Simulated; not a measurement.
Computed with DFT PBE, scalar-relativistic, plane waves, PAW. All cells share a 420 eV cutoff and Γ-centred k meshes spaced at most about 0.3 Å⁻¹ (about 0.25 or finer for metals, 2π included). No spin polarisation.

These are static total energies at zero pressure.

Compare these two cells of Al4Te, each relaxed at this level.

A.

```
Al Te
1.0
    -1.93083    1.93083    6.96613
     1.93083   -1.93083    6.96613
     1.93083    1.93083   -6.96613
Al Te
4 1
Direct
  0.25000 0.75000 0.50000
  0.75000 0.25000 0.50000
  0.39603 0.39603 0.00000
  0.60397 0.60397 0.00000
  0.00000 0.00000 0.00000
```

B.

```
Al Te
1.0
     3.43474    0.00000    0.00000
     0.00000    3.43474    0.00000
     0.00000    0.00000    9.18164
Al Te
4 1
Direct
  0.00000 0.00000 0.35658
  0.00000 0.00000 0.64342
  0.50000 0.50000 0.19984
  0.50000 0.50000 0.80016
  0.00000 0.00000 0.00000
```

**Question.** Which is lower in energy, and by how much?

**Answer.** A is lower, by 100 meV/atom. A has space group I4/mmm (No. 139), 20.8 Å³/atom and no gap on its mesh; B has space group P4/mmm (No. 123), 21.7 Å³/atom and no gap. Counting Al atoms around Te (those within 1.25 times the shortest such distance or 1.15 times the sum of covalent radii; the shortest distance is added where it is long for a bond), A has Te 8 from 3.1 Å and B has Te 10. The denser one is the lower, and pressure would at first widen the difference. Even the lower one lies +0.16 eV/atom against the reference forms of the elements (uncorrected), so neither is stable at this level. In A, around Al on a site of symmetry -4m2 lie 8 Al at 2.73–2.80 Å; Al on a site of symmetry 4mm has 5 Al at 2.80–2.90 Å and 4 Te at 3.09 Å; around Te lie 8 Al at 3.09 Å. In B, Al on its first site has 1 Al at 2.63 Å, 4 Al at 2.82 Å, 1 Te at 3.27 Å and 4 Al at 3.43 Å; Al on its second site has 4 Al at 2.82 Å, 4 Te at 3.04 Å, 4 Al at 3.43 Å and 1 Al at 3.67 Å; Te is surrounded by 8 Al at 3.04 Å, 2 Al at 3.27 Å and 4 Te at 3.43 Å. Both come from invented guesses.

These runs have no spin–orbit coupling, which can matter for Te. Cells relaxed within their symmetry can be saddle points.
